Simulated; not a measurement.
Input

```yaml
crystal:
  lattice:
    - [-1.6607181506, 1.6607181506, 1.6607181506]
    - [1.6607181506, -1.6607181506, 1.6607181506]
    - [1.6607181506, 1.6607181506, -1.6607181506]
  atoms:
    - { symbol: Ta, position: [0.0, 0.0, 0.0] }
hamiltonian:
  xc: pbe
  pseudopotentials:
    kind: paw
    paw:
      Ta: "pseudopotentials/Ta.paw"
basis:
  ecutwfc: 420
  fft_grid_basis: typed
kpoints:
  mp_grid: { grid: [13, 13, 13], shift: [0, 0, 0] }
magnetization:
  spin_polarized: false
scf:
  occupations: { method: fermi_dirac, width: 0.1 }
  lower_state_search: "off"
output:
  stress: true
```

Terminal output

```
Engine: dft, x86_64-unknown-linux-gnu
Pseudopotentials: kind: paw
Pseudopotential: Ta, paw, valence charge 13, recommended cutoff 420 eV (normal) 
Functional definition: PBE
  parameter kappa = 0.804
  parameter beta = 0.06672455060314922
  exchange = pbe_x(kappa = kappa, mu = beta*pi^2/3)
  correlation = pbe_c(beta = beta)
Crystal: 1 atoms, lattice volume = 18.321 Å³
Basis set: ecut = 420 eV, 369 PW (Γ)
Bands: 11, of which v1, the nominal top of the filled ones, is band 7 counted from 1 (6 counted from 0)
Symmetry: 48 space group operations
Space group: Im-3m (ITA 229), of the structure as read, at distance tolerance 2.6e-5 Å
k-points: 84 of 2197
Non-local potential: Ta, projectors of the file, l = 0: 3, l = 1: 2, l = 2: 2, l = 3: 1
PAW form: soft (Blöchl's): semilocal exchange-correlation on the pseudo side does not see the compensation charge
PAW one-centre angular grid: Ta, 590 points (default); XC on 64 Gauss nodes
Initial density: superposition of atomic densities (neutral atoms: chi_scale 0, normalization atom), corrected by the library's trained network
Initial wavefunctions: pseudopotential atomic-orbital guess
Functional: x = pbe(κ = 0.804, μ = 0.2195149727645171), c = pbe(β = 0.06672455060314922)
SCF iter   1: F=—  HF=-9932.273877 eV  |F-HF|=—  |Δ(HF+E_count)|=         —  Δρ=2.02e-3  dr2=1.86e-4  ethr=1.77e-3  ⟨swp⟩=5.1  Hψ=5181  notcnv=0
SCF iter   2: F=—  HF=-9932.273748 eV  |F-HF|=—  |Δ(HF+E_count)|=   1.29e-4  Δρ=1.01e-3  dr2=5.28e-5  ethr=1.43e-6  ⟨swp⟩=2.3  Hψ=2047  notcnv=0
SCF iter   3: F=—  HF=-9932.273821 eV  |F-HF|=—  |Δ(HF+E_count)|=   7.30e-5  Δρ=1.78e-4  dr2=1.74e-6  ethr=4.06e-7  ⟨swp⟩=2.4  Hψ=1431  notcnv=0
SCF iter   4: F=—  HF=-9932.273820 eV  |F-HF|=—  |Δ(HF+E_count)|=   5.83e-7  Δρ=6.39e-5  dr2=2.16e-7  ethr=1.34e-8  ⟨swp⟩=2.1  Hψ=1352  notcnv=0
iter 5 did not close the SCF: its close was put off for the readings that it lacked (scf_convergence_deferred on its scf_iter line)
SCF iter   5: F=-9932.273820 eV  HF=-9932.273820 eV  |F-HF|=1.24e-8  |Δ(HF+E_count)|=   7.40e-8  Δρ=2.16e-5  dr2=2.46e-8  ethr=1.66e-9  ⟨swp⟩=1.0  Hψ=926  notcnv=0
SCF iter   6: F=-9932.273820 eV  HF=-9932.273820 eV  |F-HF|=7.28e-12  |Δ(HF+E_count)|=   9.64e-9  Δρ=6.14e-7  dr2=3.13e-11  ethr=1.89e-10  ⟨swp⟩=2.4  Hψ=3015  notcnv=0
SCF 1 converged in 6 iterations: F = -9932.273820 eV  dr2 = 3.13e-11
SCF converged after 6 iterations
Free energy (F): -9932.273820 eV
Harris-Foulkes:  -9932.273820 eV  (|F-HF|=7.28e-12)
Internal energy: -9932.229275 eV  (E = F + TS)
E sigma→0 (E₀):  -9932.251548 eV
Entropy (-TS):   -0.044545 eV (-44.545 meV/atom)
Fermi energy:    18.283995 eV
--- Per-component energies (eV) ---
  E_band       = -108.134905
  E_kinetic    = 365.573278
  E_local      = -557.176248  (includes V_loc(G=0)·N_el)
  E_nonlocal   = 14.690190
  E_hartree    = 192.781153
  E_xc         = -218.323347
  E_vxc        = -203.865536  (∫ρ·V_xc dr)
  E_paw        = -8396.583058  (= ΣΔE_a)
  E_vpaw       = -112.918892  (= ΣTr[D̂ρ^β])
  E_aug_tail   = 0.000135  (compensation charges beyond the density's cutoff)
  E_ewald      = -1333.191378
  E_smearing   = -0.044545  (= −TS)
  E_closure    = -0.000000  (closes the sum)
  Σ components = -9932.273820   (vs F -9932.273820, Δ=0.00e0)
--- Stress (GPa, compression-positive) ---
        0.003566      -0.000000       0.000000
       -0.000000       0.003566      -0.000000
        0.000000       0.000000       0.003566
  P = ⅓ Tr σ = 0.0036 GPa (0.036 kbar)
```

Launched by

```sh
dft run input.yaml --threads 1 --pin off --max-ram 3584MiB --backend cpu --events-out ev --progress --plain --runs-dir out
```

On 1 thread of Intel(R) Xeon(R) Platinum 8259CL CPU @ 2.50GHz (Skylake/Cascade Lake) (shared host) this took about 1.2 s of wall time and 1.2 s of CPU time.
